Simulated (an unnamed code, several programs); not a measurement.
BaZn2Se3 as one 6-atom ordering (I4/mmm) on the rocksalt lattice, relaxed with PBE in the unnamed code (plane waves, PAW): space group I4/mmm (No. 139), tetragonal; a = 4.452 Å, c = 16.148 Å in the conventional setting, 26.67 Å³ an atom. Around Ba lie 6 Se at 2.99–3.15 Å; around Se lie 1 Zn at 2.40 Å and 1 Ba at 2.99 Å; around Zn lie 2 Se at 2.40–2.69 Å; around Se lie 2 Zn at 2.69 Å and 4 Ba at 3.15 Å. The cell was then scaled with its shape and fractional coordinates held, which makes it stiffer than a relaxed compression. Values at 0 K without nuclear motion; spin polarisation is off, and the phase may be a hypothetical one.

```
V (Å³/atom)  E (meV/atom)
     25.074         15.69
     25.874          3.77
     26.674          0.00
     28.275         12.10
```

**Question.** Pass a cubic E = c₀ + c₁u + c₂u² + c₃u³, with u = V − 26.474 Å³, through these points.

**Answer.** c₀ = 0.24, c₁ = -2.338, c₂ = 5.661, c₃ = -0.3926 (meV and Å³).

**Question.** Where is the minimum, and what bulk modulus follows?

**Answer.** dE/du = 0 at u = +0.211, so V₀ = 26.69 Å³. B = V₀ d²E/dV² = 26.69 × (2c₂ + 6c₃u) = 26.69 × 10.824 = 289 meV/Å³, and 1 meV/Å³ is 0.16022 GPa: 46 GPa. A third-order Birch-Murnaghan fit to all five points gives 26.69 Å³ and 46 GPa.

**Question.** Predict the energy and the pressure at the withheld volume, 27.475 Å³.

**Answer.** With u = +1.001: E ≈ 3.18 meV and P = −dE/dV ≈ -1.25 GPa. The run gives 3.13 meV and, from its stress, -1.24 GPa.

Timing: 5 of the runs behind this (PBE single point; inputs of 6 atoms) took 2.2 to 2.5 s of wall time each (median 2.3 s), on 2 threads of AMD EPYC 9R45 (Zen 5). Launch command: `dft run input.yaml --threads 2 --pin off --max-ram 3686MiB --backend cpu --events-out ev --progress --plain --runs-dir out`. The hosts were shared, and the unnamed code was a development build.
